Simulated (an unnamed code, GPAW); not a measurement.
# ZnHgTe$_{2}$ with PBE in single-zeta orbitals from a Python script

These are simulated results from GPAW 26.7.0, not measurements. The cell was built from a prototype and was relaxed with r2SCAN in plane waves (unnamed code). It may be hypothetical. All runs are without spin polarisation.

Space group P-4m2 (No. 115), tetragonal; a = 4.471 Å, c = 6.373 Å in the conventional setting, 31.85 Å³ an atom. Zn has 4 Te at 2.67 Å; Te has 2 Zn at 2.67 Å and 2 Hg at 2.83 Å; Hg has 4 Te at 2.83 Å.

The basis is minimal: single zeta, one radial function for each shell that the log's basis lists. It describes the filled bands fairly and the empty ones poorly.

Input script:

```python
import json
from ase import Atoms
from gpaw import GPAW, PW, FermiDirac

atoms = Atoms(['Zn', 'Te', 'Hg', 'Te'],
              cell=[[4.47117425, 0.0, 0.0], [0.0, 4.47117425, 0.0], [0.0, 0.0, 6.37314918]],
              scaled_positions=[[0.0, 0.0, 0.0], [0.0, 0.5, 0.228307384], [0.5, 0.5, 0.5], [0.5, 0.0, 0.771692616]],
              pbc=True)
calc = GPAW(mode='lcao', basis='sz(dzp)', h=0.2, xc='PBE', kpts={'size': (4, 4, 4), 'gamma': True},
            occupations=FermiDirac(0.02), maxiter=100, legacy_gpaw=True, txt='gpaw.txt')
atoms.calc = calc
res = {'energy': atoms.get_potential_energy(force_consistent=True)}
res['electrons'] = calc.get_number_of_electrons()
res['k'] = calc.get_ibz_k_points().tolist()
res['levels'] = [calc.get_eigenvalues(kpt=i).tolist() for i in range(len(res['k']))]
points = [[0.0, 0.0, 0.0], [0.0, 0.5, 0.0], [0.5, 0.5, 0.0], [0.0, 0.0, 0.5], [0.0, 0.5, 0.5], [0.5, 0.5, 0.5]]
bands = calc.fixed_density(kpts=points, symmetry='off', txt='bands.txt')
res['points'] = [bands.get_eigenvalues(kpt=i).tolist() for i in range(len(points))]
json.dump(res, open('results.json', 'w'))
print('free energy (eV):', round(res['energy'], 5))
```

Command: `python run.py`.

The log gpaw.txt, trimmed of paths, versions and times, then the last line on the terminal. An iter line gives the energy in eV and the logarithms of the changes of orbitals (plane waves alone) and density (c: converged):

```
___ ___ ___ _ _ _
 |   |   |_  | | | |

 | | | | | . | | | |

 |__ |  _|___|_____|  26.7.0
 |___|_|

Input parameters:
  basis: sz(dzp)
  h: 0.2
  kpts: {gamma: True,
         size: (4, 4, 4)}
  maxiter: 100
  mode: lcao
  occupations: {fixmagmom: False,
                name: fermi-dirac,
                width: 0.02}
  xc: PBE

System changes: positions, numbers, cell, pbc, initial_charges, initial_magmoms

Initialize ...

species:
  Zn:
    name:    Zinc
    Z:       30.0
    valence: 12
    core:    18
    charge:  0.0  # [|e|]
    compensation charges:
      type: gauss
      rc: 0.37  # [Å]
      lmax: 2
    cutoffs:
      filter: 2.14  # [Å]
      core: 2.28  # [Å]
    projectors
    | kind |    occ | energy [eV] | rcut [Å] |

    |------|--------|-------------|----------|

    |   4s |  2.000 |      -5.977 |    1.286 |

    |   4p |  0.000 |      -1.117 |    1.270 |

    |   3d | 10.000 |     -10.142 |    1.180 |

    |    s |        |      21.234 |    1.286 |

    |    p |        |      26.095 |    1.270 |

    |    d |        |      17.070 |    1.180 |

    LCAO basis set for Zn:
      Name: sz(dzp)
      Number of radial functions: 3
      Number of spherical harmonics: 9
        l=0, rc=8.1562 Bohr: 4s-sz confined orbital
        l=1, rc=12.4062 Bohr: 4p-sz confined orbital
        l=2, rc=4.3594 Bohr: 3d-sz confined orbital
      Number of RI-basis functions 0

  Te:
    name:    Tellurium
    Z:       52.0
    valence: 6
    core:    46
    charge:  0.0  # [|e|]
    compensation charges:
      type: gauss
      rc: 0.36  # [Å]
      lmax: 2
    cutoffs:
      filter: 2.09  # [Å]
      core: 3.17  # [Å]
    projectors
    | kind |    occ | energy [eV] | rcut [Å] |

    |------|--------|-------------|----------|

    |   5s |  2.000 |     -15.089 |    1.180 |

    |   5p |  4.000 |      -5.955 |    1.196 |

    |    s |        |      12.123 |    1.180 |

    |    p |        |      21.256 |    1.196 |

    |    d |        |       0.000 |    1.238 |

    LCAO basis set for Te:
      Name: sz(dzp)
      Number of radial functions: 2
      Number of spherical harmonics: 4
        l=0, rc=6.2500 Bohr: 5s-sz confined orbital
        l=1, rc=8.0156 Bohr: 5p-sz confined orbital
      Number of RI-basis functions 0

  Hg:
    name:    Mercury
    Z:       80.0
    valence: 18
    core:    62
    charge:  0.0  # [|e|]
    compensation charges:
      type: gauss
      rc: 0.41  # [Å]
      lmax: 2
    cutoffs:
      filter: 2.17  # [Å]
      core: 2.06  # [Å]
    projectors
    | kind |    occ | energy [eV] | rcut [Å] |

    |------|--------|-------------|----------|

    |   6s |  2.000 |      -6.783 |    1.307 |

    |   5p |  6.000 |     -66.572 |    1.291 |

    |   6p |  0.000 |      -1.056 |    1.291 |

    |   5d | 10.000 |      -9.891 |    1.302 |

    |    s |        |      20.429 |    1.307 |

    |    d |        |      17.320 |    1.302 |

    LCAO basis set for Hg:
      Name: sz(dzp)
      Number of radial functions: 4
      Number of spherical harmonics: 12
        l=0, rc=7.9688 Bohr: 6s-sz confined orbital
        l=1, rc=3.3594 Bohr: 5p-sz confined orbital
        l=1, rc=12.7031 Bohr: 6p-sz confined orbital
        l=2, rc=5.3594 Bohr: 5d-sz confined orbital
      Number of RI-basis functions 0

Reference energy: -951598.472248  # eV

Spin-paired calculation

Convergence criteria:
 Maximum [total energy] change in last 3 cyles: 0.0005 eV / valence electron
 Maximum integral of absolute [dens]ity change: 0.0001 electrons / valence electron
 Maximum integral of absolute [eigenst]ate change: 4e-08 eV^2 / valence electron
 Maximum number of scf [iter]ations: 100
 (Square brackets indicate name in SCF output, whereas a 'c' in
 the SCF output indicates the quantity has converged.)

Symmetries present (total): 8

  ( 1  0  0)  ( 1  0  0)  ( 0  1  0)  ( 0  1  0)  ( 0 -1  0)  ( 0 -1  0)
  ( 0  1  0)  ( 0 -1  0)  ( 1  0  0)  (-1  0  0)  ( 1  0  0)  (-1  0  0)
  ( 0  0  1)  ( 0  0  1)  ( 0  0 -1)  ( 0  0 -1)  ( 0  0 -1)  ( 0  0 -1)

  (-1  0  0)  (-1  0  0)
  ( 0  1  0)  ( 0 -1  0)
  ( 0  0  1)  ( 0  0  1)

64 k-points: 4 x 4 x 4 Monkhorst-Pack grid + [1/8,1/8,1/8]
18 k-points in the irreducible part of the Brillouin zone
       k-points in crystal coordinates                weights
   0:     0.00000000    0.00000000    0.00000000          1/64
   1:     0.00000000    0.00000000    0.25000000          2/64
   2:     0.00000000    0.00000000    0.50000000          1/64
   3:     0.25000000    0.00000000    0.00000000          4/64
   4:     0.25000000    0.00000000    0.25000000          8/64
   5:     0.25000000    0.00000000    0.50000000          4/64
   6:     0.25000000    0.25000000    0.00000000          4/64
   7:     0.25000000    0.25000000    0.25000000          8/64
   8:     0.25000000    0.25000000    0.50000000          4/64
   9:     0.50000000    0.00000000    0.00000000          2/64
          ...
  17:     0.50000000    0.50000000    0.50000000          1/64

Wave functions: LCAO
  Diagonalizer: Serial LAPACK
  Atomic Correction: dense with blas
  Data-type: complex

Occupation numbers: Fermi-Dirac:
  width: 0.0200  # eV

Eigensolver
   LCAO using direct dense diagonalizer

Densities:
  Coarse grid: 24*24*32 grid
  Fine grid: 48*48*64 grid
  Total Charge: 0.000000

Density mixing:
  Method: separate
  Backend: msr1
  Linear mixing parameter: 0.05
  old densities: 10
  Width of damping distribution: 1.1
  Damping of long wavelength oscillations: 20

Hamiltonian:
  XC and Coulomb potentials evaluated on a 48*48*64 grid
  Using the PBE Exchange-Correlation functional
  Interpolation: tri-quintic (5. degree polynomial)
  Poisson solver: FastPoissonSolver using
    Stencil: 6*3+1=19 point O(h^6) finite-difference Laplacian
    FFT axes: [np.int64(0), np.int64(1), np.int64(2)]
    FST axes: []

XC parameters: PBE with 2 nearest neighbor stencil

Total number of cores used: 1

Number of atoms: 4
Number of atomic orbitals: 29
Number of bands in calculation: 29
Number of valence electrons: 42
Bands to converge: occupied

... initialized

Initializing position-dependent things.

Density initialized from atomic densities
    .----------.
   /|          |

  / |          |

 *  |          |

 |  |          |

 |  |  Teg     |

 |  |          |

 |  |          |

 | Te----------.
 | /          /
 |/          /
 Zn---------*
Positions:
   0 Zn     0.000000    0.000000    0.000000    ( 0.0000,  0.0000,  0.0000)
   1 Te     0.000000    2.235587    1.455037    ( 0.0000,  0.0000,  0.0000)
   2 Hg     2.235587    2.235587    3.186575    ( 0.0000,  0.0000,  0.0000)
   3 Te     2.235587    0.000000    4.918112    ( 0.0000,  0.0000,  0.0000)

Unit cell:
           periodic     x           y           z      points  spacing
  1. axis:    yes    4.471174    0.000000    0.000000    24     0.1863
  2. axis:    yes    0.000000    4.471174    0.000000    24     0.1863
  3. axis:    yes    0.000000    0.000000    6.373149    32     0.1992

  Lengths:   4.471174   4.471174   6.373149
  Angles:   90.000000  90.000000  90.000000

Effective grid spacing dv^(1/3) = 0.1905

iter:   1    -6.267712        c
iter:   2    -6.248483        c -1.31
iter:   3    -6.129975        c -1.33
iter:   4    -6.128774        c -2.18
iter:   5    -6.128556c       c -3.27
iter:   6    -6.128437c       c -3.40
iter:   7    -6.128434c       c -4.27c

Converged after 7 iterations.

Energy contributions relative to reference atoms: (reference = -951598.472248)

Kinetic:        +74.990291
Potential:      -65.312721
External:        +0.000000
XC:             -16.022763
Entropy (-ST):   -0.000454
Local:           +0.216986
SIC:             +0.000000
--------------------------
Free energy:     -6.128661
Extrapolated:    -6.128434

Showing only first 2 kpts
 Kpt  Band  Eigenvalues  Occupancy
  0    19      4.02800    1.89924
  0    20      4.02800    1.89924
  0    21      4.13051    0.20153
  0    22      7.26046    0.00000

  1    19      3.61601    2.00000
  1    20      3.61601    2.00000
  1    21      5.58717    0.00000
  1    22      6.91740    0.00000

Fermi level: 4.08673

Gap: 0.103 eV
Transition (v -> c):
  (s=0, k=0, n=20, [0.00, 0.00, 0.00]) -> (s=0, k=0, n=21, [0.00, 0.00, 0.00])
No difference between direct/indirect transitions

free energy (eV): -6.12866
```

The gap in the log is over the mesh alone; results.json adds the listed points. PBE in single-zeta orbitals gives a gap of 0.10 eV. On the same cell, plane-wave PBE (unnamed code, 6×6×4 k points and the special points) gives a gap of 0.07 eV and r2SCAN a gap of 0.47 eV; on shared hosts these took about 15 and 36 core-seconds on the 4-atom cell. Spin-orbit coupling, left out in all these runs, can cut or reorder the gap by tenths of an eV, up to about 1 eV with Pb or Bi.

Spin-orbit coupling is left out; in compounds of Pb, Bi, Tl or Hg it can lower a gap by up to about 1 eV, split its edges or invert the bands.
